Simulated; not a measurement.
RuSb in the rocksalt structure

The computed numbers are results of r²SCAN, scalar-relativistic (no spin polarisation) in a plane-wave PAW code at 500 eV, Γ-centred 12×12×12 mesh, 0.05 eV Gaussian smearing. The datasets are the program's generated set soft_2.

```yaml
crystal:
  lattice:
    - [0.00000, 2.67716, 2.67716]
    - [2.67716, 0.00000, 2.67716]
    - [2.67716, 2.67716, 0.00000]
  atoms:
    - { symbol: Ru, position: [0.50000, 0.50000, 0.50000] }
    - { symbol: Sb, position: [0.00000, 0.00000, 0.00000] }
```

The start was a prototype's sites filled with these elements. The Crystallography Open Database lists the compound in space group Pnma, so this is a trial structure.

The cell has space group Fm-3m (read at 0.01 Å). In it the stress is -0.13, -0.13, -0.13, 0.00, 0.00, 0.00 GPa and the largest force component 0.000 eV/Å. Each change below starts from this cell, without further relaxation. Stress is in GPa, positive in compression, in the order xx, yy, zz, yz, xz, xy; energies are counted from the cell above and are free energies with the smearing's entropy, which match forces and stress in a metal.

Q: What happens when atom 1 (Ru) is moved by 0.12 Å along y?

A: The energy changes by 23.2 meV per cell, and the force on it along the shift is -0.399 eV/Å (−F/u = 3.32 eV/Å²). Stress: -0.39, 3.47, -0.39, 0.00, 0.00, 0.00.
| atom | Fx (eV/Å) | Fy | Fz |
| --- | --- | --- | --- |
| Ru1 | 0.000 | -0.399 | 0.000 |
| Sb2 | 0.000 | 0.399 | 0.000 |
In a harmonic crystal the energy would rise by −½F·u = ½ × 3.32 × 0.12² eV = 23.9 meV, close to the run's value; the rest is anharmonic or numerical.

Q: What stress follows from an engineering strain of -1 % in xx, atoms carried along?

A: 3.24, 0.49, 0.49, 0.00, 0.00, 0.00 GPa; the energy changes by 3.6 meV per cell.
The change of the stress over the strain gives a clamped-atom stiffness of about 337 GPa for this component, a secant value that lies under the elastic constant in tension and over it in compression, by several per cent for each per cent of strain.
In a harmonic crystal the energy would rise by V(½Cε² − σ₀ε), with σ₀ the stress of the unstrained cell, = 3.7 meV, which matches.

Q: All atoms and the cell are disturbed at random:
```
CELL_PARAMETERS angstrom
0.04620 2.69981 2.70747
2.69368 0.02382 2.72984
2.68809 2.71660 0.02942
ATOMIC_POSITIONS crystal
Ru 0.49267 0.50363 0.50164
Sb 0.00733 0.99637 0.99836
```
Give the energy change, the stress and the forces.

A: 7.7 meV per cell; stress 0.01, -2.41, -3.22, 0.04, 0.41, 0.36 GPa.
```
atom  Fx (eV/Å)      Fy      Fz
 Ru1     -0.103   0.072   0.039
 Sb2      0.103  -0.072  -0.039
```

Spin–orbit coupling, which matters for such heavy elements, is left out. The cell is a metal with an odd number of electrons, and spin polarisation wasn't tried.

Run times: 4 timed runs behind this (r2SCAN single point; inputs of 2 atoms) needed 6.4 to 54 s of wall time each, on 2 threads of Arm Neoverse V2. Launch command: `dft run input.yaml --threads 2 --pin off --max-ram 2662MiB --backend cpu --events-out ev --progress --plain --runs-dir out`. The hosts were shared, and the program was a development build.
